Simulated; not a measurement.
# Iridium, diamond under r²SCAN: from relaxation to bulk modulus, part 2 of 2

What does r²SCAN give for iridium in the diamond structure? We relax it, solve it on a dense k-mesh, then scale the cell to 7 volumes from 88 to 112 % of the relaxed one and try a fit of the equation of state. The start is ferromagnetic. The k-meshes are 10×10×10 for the relaxation; 16×16×16 for the dense run; 16×16×16 for the volumes.

DFT, r2SCAN, plane waves (500 eV) with PAW, scalar-relativistic.

**5. The cell scaled to 92 % of its volume**

This is Ir in the diamond structure; at room conditions it is fcc.

File input.yaml:

```yaml
crystal:
  lattice:
    - [0.0, 2.6873354351, 2.6873354351]
    - [2.6873354351, 0.0, 2.6873354351]
    - [2.6873354351, 2.6873354351, 0.0]
  atoms:
    - { symbol: Ir, position: [0.125, 0.125, 0.125], spin: 1.0 }
    - { symbol: Ir, position: [0.875, 0.875, 0.875], spin: 1.0 }
hamiltonian:
  xc: r2scan
  pseudopotentials:
    kind: paw
    paw:
      Ir: "pseudopotentials/Ir.paw"
basis:
  ecutwfc: 500
  fft_grid_basis: typed
kpoints:
  mp_grid: { grid: [16, 16, 16], shift: [0, 0, 0] }
magnetization:
  spin_polarized: true
scf:
  occupations: { method: fermi_dirac, width: 0.05 }
output:
  stress: true
```

Log, shortened:

```text
Warning: RAYON_NUM_THREADS=2 ignored (pool sized by the plan → 2); use --threads N
[...]
Pseudopotentials: kind: paw
Pseudopotential: Ir, paw, valence charge 17, recommended cutoff 500 eV (meta_gga), <dir>
Functional definition: r2SCAN
[...]
Crystal: 2 atoms, lattice volume = 38.815 Å³
Basis set: ecut = 500 eV, 965 PW (Γ), exchange–correlation on 120×120×120 points (64 copies of the dense FFT grid, shifted against one another)
Bands: 22, of which v1, the nominal top of the filled ones, is band 17 counted from 1 (16 counted from 0)
Symmetry: 48 space group operations
Space group: Fd-3m (ITA 227), of the structure as read, at distance tolerance 3.4e-5 Å
Magnetic group: BNS 227.128 (UNI 1630), of the structure as read, at distance tolerance 3.4e-5 Å
k-points: 145 of 4096
[...]
Starting moments: Σ|m| = 2 μB on 2 of 2 sites
[...]
WARN: the starting moments were not kept: the SCF closed with an absolute magnetisation of 7.3e-6 μB, where they sum to 2 μB in size (2 sites). That is at most 0.1 of that sum. Measured as dr2_m measures the in/out step, that magnetisation stands 9.8e-12 eV from none, at or under the [...]
this state was not tested for a lower state beside it, because the mixer in use, unlike msr1, does not test its closes by its own steps (another_mixer; see scf.mixing.algorithm and scf.lower_state_search)
SCF converged after 16 iterations
Magnetization: 0.0000 μB (17.0000 up, 17.0000 down)
Absolute magnetization: 0.0000 μB (∫|ρ↑−ρ↓|, with the PAW one-centre terms)
Spin contamination: 0.0000 ħ² per cell (⟨S²⟩ above its minimum at these occupations)
Per-site moments (μB) at R_I (Å): [(2.5766046075363895e-6, 0.960011561555767), (2.5766046074696657e-6, 0.960011561555767)]
Free energy (F): -23895.235252 eV
[...]
E sigma→0 (E₀):  -23895.228609 eV
Entropy (-TS):   -0.013287 eV (-6.643 meV/atom)
Fermi energy:    17.617725 eV
[...]
--- Stress (GPa, compression-positive) ---
       20.656827       0.000000      -0.000000
        0.000000      20.656827      -0.000000
       -0.000000       0.000000      20.656827
  P = ⅓ Tr σ = 20.6568 GPa (206.568 kbar)
```

It took 21 s on 2 threads of an x86-64 CPU, shared host; peak memory 0.7 GiB.

**6. The cell scaled to 96 % of its volume**

input.yaml, as its differences from that of step 5:

```diff
@@ -2,5 +2,5 @@
   lattice:
-    - [0.0, 2.6873354351, 2.6873354351]
-    - [2.6873354351, 0.0, 2.6873354351]
-    - [2.6873354351, 2.6873354351, 0.0]
+    - [0.0, 2.7257311288, 2.7257311288]
+    - [2.7257311288, 0.0, 2.7257311288]
+    - [2.7257311288, 2.7257311288, 0.0]
   atoms:
```

Log, shortened:

```text
Warning: RAYON_NUM_THREADS=2 ignored (pool sized by the plan → 2); use --threads N
[...]
[... 3 set-up lines as earlier in the session ...]
[...]
Crystal: 2 atoms, lattice volume = 40.502 Å³
Basis set: ecut = 500 eV, 965 PW (Γ), exchange–correlation on 120×120×120 points (64 copies of the dense FFT grid, shifted against one another)
Bands: 22, of which v1, the nominal top of the filled ones, is band 17 counted from 1 (16 counted from 0)
[... 2 set-up lines as earlier in the session ...]
Magnetic group: BNS 227.128 (UNI 1630), of the structure as read, at distance tolerance 3.4e-5 Å
k-points: 145 of 4096
[...]
Starting moments: Σ|m| = 2 μB on 2 of 2 sites
[...]
WARN: the starting moments were not kept: the SCF closed with an absolute magnetisation of 7.0e-6 μB, where they sum to 2 μB in size (2 sites). That is at most 0.1 of that sum. Measured as dr2_m measures the in/out step, that magnetisation stands 9.1e-12 eV from none, at or under the [...]
this state was not tested for a lower state beside it, because the mixer in use, unlike msr1, does not test its closes by its own steps (another_mixer; see scf.mixing.algorithm and scf.lower_state_search)
SCF converged after 17 iterations
Magnetization: -0.0000 μB (17.0000 up, 17.0000 down)
Absolute magnetization: 0.0000 μB (∫|ρ↑−ρ↓|, with the PAW one-centre terms)
Spin contamination: 0.0000 ħ² per cell (⟨S²⟩ above its minimum at these occupations)
Per-site moments (μB) at R_I (Å): [(-9.817139494199123e-7, 0.9737278655885688), (-9.817139491308852e-7, 0.9737278655885688)]
Free energy (F): -23895.389336 eV
[...]
E sigma→0 (E₀):  -23895.382334 eV
Entropy (-TS):   -0.014004 eV (-7.002 meV/atom)
Fermi energy:    16.599093 eV
[...]
--- Stress (GPa, compression-positive) ---
        9.050245      -0.000000      -0.000000
        0.000000       9.050245       0.000000
        0.000000      -0.000000       9.050245
  P = ⅓ Tr σ = 9.0502 GPa (90.502 kbar)
```

It took 21 s on 2 threads of an x86-64 CPU, shared host; peak memory 0.7 GiB.

**7. The cell scaled to 100 % of its volume**

input.yaml, as its differences from that of step 6:

```diff
@@ -2,5 +2,5 @@
   lattice:
-    - [0.0, 2.7257311288, 2.7257311288]
-    - [2.7257311288, 0.0, 2.7257311288]
-    - [2.7257311288, 2.7257311288, 0.0]
+    - [0.0, 2.7630745518, 2.7630745518]
+    - [2.7630745518, 0.0, 2.7630745518]
+    - [2.7630745518, 2.7630745518, 0.0]
   atoms:
@@ -25 +25,5 @@
   stress: true
+  write_density: true
+  write_potential: true
+  elf: true
+  volumetric_format: npy
```

Log, shortened:

```text
Warning: RAYON_NUM_THREADS=2 ignored (pool sized by the plan → 2); use --threads N
[...]
[... 3 set-up lines as earlier in the session ...]
[...]
Crystal: 2 atoms, lattice volume = 42.190 Å³
Basis set: ecut = 500 eV, 1067 PW (Γ), exchange–correlation on 120×120×120 points (64 copies of the dense FFT grid, shifted against one another)
Bands: 22, of which v1, the nominal top of the filled ones, is band 17 counted from 1 (16 counted from 0)
[... 2 set-up lines as earlier in the session ...]
Magnetic group: BNS 227.128 (UNI 1630), of the structure as read, at distance tolerance 3.5e-5 Å
k-points: 145 of 4096
[...]
Starting moments: Σ|m| = 2 μB on 2 of 2 sites
[...]
WARN: the starting moments were not kept: the SCF closed with an absolute magnetisation of 7.5e-6 μB, where they sum to 2 μB in size (2 sites). That is at most 0.1 of that sum. Measured as dr2_m measures the in/out step, that magnetisation stands 1.0e-11 eV from none, at or under the [...]
this state was not tested for a lower state beside it, because the mixer in use, unlike msr1, does not test its closes by its own steps (another_mixer; see scf.mixing.algorithm and scf.lower_state_search)
SCF converged after 16 iterations
Magnetization: 0.0000 μB (17.0000 up, 17.0000 down)
Absolute magnetization: 0.0000 μB (∫|ρ↑−ρ↓|, with the PAW one-centre terms)
Spin contamination: 0.0000 ħ² per cell (⟨S²⟩ above its minimum at these occupations)
Per-site moments (μB) at R_I (Å): [(2.7574885930154087e-6, 0.9870682611937542), (2.7574885929721897e-6, 0.9870682611937542)]
Free energy (F): -23895.434449 eV
[...]
E sigma→0 (E₀):  -23895.426803 eV
Entropy (-TS):   -0.015293 eV (-7.647 meV/atom)
Fermi energy:    15.661419 eV
[...]
--- Stress (GPa, compression-positive) ---
       -0.121486      -0.000000      -0.000000
       -0.000000      -0.121486       0.000000
        0.000000      -0.000000      -0.121486
  P = ⅓ Tr σ = -0.1215 GPa (-1.215 kbar)
--- Band table (eV; the first three rows and the last of 290) ---
[... band rows left out ...]
[...]
```

It took 23 s on 2 threads of an x86-64 CPU, shared host; peak memory 0.71 GiB.

Axes a, b and c in the maps are those of this run's conventional cell (a, b, c = 5.526, 5.526, 5.526 Å).

Density in a lattice plane of the grid's cell (edges 5.53 and 5.53 Å, at 0.125 of the third edge), which holds Ir. It is the smooth density of the valence electrons, not physical close to the nuclei.

Ten even steps from ' ' (0.04 e/Å³) to '@' (8.87 e/Å³):
```
      ..                                        
                                                
                                                
                              ..                
                          ..------..            
                        ::==##%%##==::          
                      ..--##@@@@@@##--..        
                      ..--##@@@@@@##--..        
                        ::==##%%##==::          
                          ..------..            
                              ..                
                                                
                                                
      ..                                        
  ..------..                                    
::==##%%##==::                                  
--##@@@@@@##--..                              ..
--##@@@@@@##--..                              ..
::==##%%##==::                                  
  ..------..                                    
```
Columns run along the first of these edges and rows up along the second, over one cell in 24 and 20 even steps from the bottom left corner. Atoms in the plane (fractional): Ir at (0.12, 0.12), Ir at (0.62, 0.62).

**8. The cell scaled to 104 % of its volume**

input.yaml, as its differences from that of step 7:

```diff
@@ -2,5 +2,5 @@
   lattice:
-    - [0.0, 2.7630745518, 2.7630745518]
-    - [2.7630745518, 0.0, 2.7630745518]
-    - [2.7630745518, 2.7630745518, 0.0]
+    - [0.0, 2.7994349656, 2.7994349656]
+    - [2.7994349656, 0.0, 2.7994349656]
+    - [2.7994349656, 2.7994349656, 0.0]
   atoms:
```

Log, shortened:

```text
Warning: RAYON_NUM_THREADS=2 ignored (pool sized by the plan → 2); use --threads N
[...]
[... 3 set-up lines as earlier in the session ...]
[...]
Crystal: 2 atoms, lattice volume = 43.877 Å³
Basis set: ecut = 500 eV, 1139 PW (Γ), exchange–correlation on 120×120×120 points (64 copies of the dense FFT grid, shifted against one another)
Bands: 22, of which v1, the nominal top of the filled ones, is band 17 counted from 1 (16 counted from 0)
[... 2 set-up lines as earlier in the session ...]
Magnetic group: BNS 227.128 (UNI 1630), of the structure as read, at distance tolerance 3.5e-5 Å
k-points: 145 of 4096
[...]
Starting moments: Σ|m| = 2 μB on 2 of 2 sites
[...]
WARN: the starting moments were not kept: the SCF closed with an absolute magnetisation of 1.9e-5 μB, where they sum to 2 μB in size (2 sites). That is at most 0.1 of that sum. Measured as dr2_m measures the in/out step, that magnetisation stands 8.1e-11 eV from none, at or under the [...]
this state was not tested for a lower state beside it, because the mixer in use, unlike msr1, does not test its closes by its own steps (another_mixer; see scf.mixing.algorithm and scf.lower_state_search)
SCF converged after 16 iterations
Magnetization: 0.0000 μB (17.0000 up, 17.0000 down)
Absolute magnetization: 0.0000 μB (∫|ρ↑−ρ↓|, with the PAW one-centre terms)
Spin contamination: 0.0000 ħ² per cell (⟨S²⟩ above its minimum at these occupations)
Per-site moments (μB) at R_I (Å): [(7.72638955671689e-6, 1.0000574910364566), (7.726389556959021e-6, 1.0000574910364566)]
Free energy (F): -23895.393630 eV
[...]
E sigma→0 (E₀):  -23895.385223 eV
Entropy (-TS):   -0.016815 eV (-8.407 meV/atom)
Fermi energy:    14.797849 eV
[...]
--- Stress (GPa, compression-positive) ---
       -7.342992      -0.000000       0.000000
       -0.000000      -7.342992      -0.000000
        0.000000       0.000000      -7.342992
  P = ⅓ Tr σ = -7.3430 GPa (-73.430 kbar)
--- Band table (eV; the first three rows and the last of 290) ---
[... band rows left out ...]
[...]
```

Wall time 24 s (2 threads of an x86-64 CPU, shared host); peak memory 0.72 GiB.

**9. The cell scaled to 108 % of its volume**

input.yaml, as its differences from that of step 8:

```diff
@@ -2,5 +2,5 @@
   lattice:
-    - [0.0, 2.7994349656, 2.7994349656]
-    - [2.7994349656, 0.0, 2.7994349656]
-    - [2.7994349656, 2.7994349656, 0.0]
+    - [0.0, 2.8348746135, 2.8348746135]
+    - [2.8348746135, 0.0, 2.8348746135]
+    - [2.8348746135, 2.8348746135, 0.0]
   atoms:
```

Log, shortened:

```text
Warning: RAYON_NUM_THREADS=2 ignored (pool sized by the plan → 2); use --threads N
[...]
[... 3 set-up lines as earlier in the session ...]
[...]
Crystal: 2 atoms, lattice volume = 45.565 Å³
Basis set: ecut = 500 eV, 1139 PW (Γ), exchange–correlation on 120×120×120 points (64 copies of the dense FFT grid, shifted against one another)
Bands: 22, of which v1, the nominal top of the filled ones, is band 17 counted from 1 (16 counted from 0)
[... 1 set-up line as earlier in the session ...]
Space group: Fd-3m (ITA 227), of the structure as read, at distance tolerance 3.6e-5 Å
Magnetic group: BNS 227.128 (UNI 1630), of the structure as read, at distance tolerance 3.6e-5 Å
k-points: 145 of 4096
[...]
Starting moments: Σ|m| = 2 μB on 2 of 2 sites
[...]
WARN: the starting moments were not kept: the SCF closed with an absolute magnetisation of 1.0e-5 μB, where they sum to 2 μB in size (2 sites). That is at most 0.1 of that sum. Measured as dr2_m measures the in/out step, that magnetisation stands 2.1e-11 eV from none, at or under the [...]
this state was not tested for a lower state beside it, because the mixer in use, unlike msr1, does not test its closes by its own steps (another_mixer; see scf.mixing.algorithm and scf.lower_state_search)
SCF converged after 17 iterations
Magnetization: -0.0000 μB (17.0000 up, 17.0000 down)
Absolute magnetization: 0.0000 μB (∫|ρ↑−ρ↓|, with the PAW one-centre terms)
Spin contamination: 0.0000 ħ² per cell (⟨S²⟩ above its minimum at these occupations)
Per-site moments (μB) at R_I (Å): [(-4.1646328700856e-6, 1.0127177906317688), (-4.164632869990741e-6, 1.0127177906317688)]
Free energy (F): -23895.285210 eV
[...]
E sigma→0 (E₀):  -23895.276064 eV
Entropy (-TS):   -0.018293 eV (-9.146 meV/atom)
Fermi energy:    13.999148 eV
[...]
--- Stress (GPa, compression-positive) ---
      -13.012089       0.000000       0.000000
        0.000000     -13.012089       0.000000
       -0.000000      -0.000000     -13.012089
  P = ⅓ Tr σ = -13.0121 GPa (-130.121 kbar)
--- Band table (eV; the first three rows and the last of 290) ---
[... band rows left out ...]
[...]
```

It took 27 s on 2 threads of an x86-64 CPU, shared host; peak memory 0.73 GiB.

**10. The cell scaled to 112 % of its volume**

input.yaml, as its differences from that of step 9:

```diff
@@ -2,5 +2,5 @@
   lattice:
-    - [0.0, 2.8348746135, 2.8348746135]
-    - [2.8348746135, 0.0, 2.8348746135]
-    - [2.8348746135, 2.8348746135, 0.0]
+    - [0.0, 2.8694496626, 2.8694496626]
+    - [2.8694496626, 0.0, 2.8694496626]
+    - [2.8694496626, 2.8694496626, 0.0]
   atoms:
```

Log, shortened:

```text
Warning: RAYON_NUM_THREADS=2 ignored (pool sized by the plan → 2); use --threads N
[...]
[... 3 set-up lines as earlier in the session ...]
[...]
Crystal: 2 atoms, lattice volume = 47.253 Å³
Basis set: ecut = 500 eV, 1243 PW (Γ), exchange–correlation on 120×120×120 points (64 copies of the dense FFT grid, shifted against one another)
Bands: 22, of which v1, the nominal top of the filled ones, is band 17 counted from 1 (16 counted from 0)
[... 2 set-up lines as earlier in the session ...]
Magnetic group: BNS 227.128 (UNI 1630), of the structure as read, at distance tolerance 3.6e-5 Å
k-points: 145 of 4096
[...]
Starting moments: Σ|m| = 2 μB on 2 of 2 sites
[...]
WARN: the starting moments were not kept: the SCF closed with an absolute magnetisation of 5.6e-6 μB, where they sum to 2 μB in size (2 sites). That is at most 0.1 of that sum. Measured as dr2_m measures the in/out step, that magnetisation stands 6.7e-12 eV from none, at or under the [...]
this state was not tested for a lower state beside it, because the mixer in use, unlike msr1, does not test its closes by its own steps (another_mixer; see scf.mixing.algorithm and scf.lower_state_search)
SCF converged after 20 iterations
Magnetization: -0.0000 μB (17.0000 up, 17.0000 down)
Absolute magnetization: 0.0000 μB (∫|ρ↑−ρ↓|, with the PAW one-centre terms)
Spin contamination: 0.0000 ħ² per cell (⟨S²⟩ above its minimum at these occupations)
Per-site moments (μB) at R_I (Å): [(-2.4139391694203816e-6, 1.025069224860568), (-2.4139391694390307e-6, 1.025069224860568)]
Free energy (F): -23895.123853 eV
[...]
E sigma→0 (E₀):  -23895.113900 eV
Entropy (-TS):   -0.019907 eV (-9.953 meV/atom)
Fermi energy:    13.257353 eV
[...]
--- Stress (GPa, compression-positive) ---
      -17.441936      -0.000000      -0.000000
        0.000000     -17.441936       0.000000
        0.000000      -0.000000     -17.441936
  P = ⅓ Tr σ = -17.4419 GPa (-174.419 kbar)
--- Band table (eV; the first three rows and the last of 290) ---
[... band rows left out ...]
[...]
```

Wall time 39 s (2 threads of an x86-64 CPU, shared host); peak memory 0.74 GiB.

**11. The equation of state**

The cell was scaled evenly, with its shape and the fractional positions fixed.

```csv
V (Å³/atom),E − E₀ (meV/atom),P from the stress (GPa),P from the fit (GPa)
18.564,244.9,35.31,35.41
19.407,99.0,20.66,20.61
20.251,22.2,9.05,8.98
21.095,-0.1,-0.12,-0.18
21.939,20.7,-7.34,-7.40
22.783,75.3,-13.01,-13.09
23.626,156.4,-17.44,-17.56
```

Fit (Birch-Murnaghan, third order): V₀ = 21.077 Å³/atom, B₀ = 204 GPa, B₀′ = 4.9, largest residual 0.10 meV/atom.

**12. Outcome**

The summary covers parts 1 to 2.

| quantity | value |
| --- | --- |
| space group (spins left aside) | Fd-3m (No. 227) |
| conventional cell | a = 5.526 Å |
| volume | 21.095 Å³/atom |
| shortest distance | 2.393 Å |
| gap on the mesh | none (levels filled in part) |
| magnetic state | non-magnetic |
| relative to fcc | +1014 meV/atom |
| V₀, B₀, B₀′ | 21.077 Å³/atom, 204 GPa, 4.9 |

In words: From the guessed start the volume grew by 10.4 % in 5 steps. It lies 1014 meV/atom above the element's reference form at the same level (fcc, from a run of its own), so it is far from stable. The starting moments do not survive. No gap shows: it is a metal or semimetal at this level. B₀ comes out at 204 GPa. Relaxation kept the symmetry; phonons were not checked.

Hardware for the timed runs behind this: 2 threads of Arm Neoverse V2. The machines were shared with other jobs. The program was a development build.
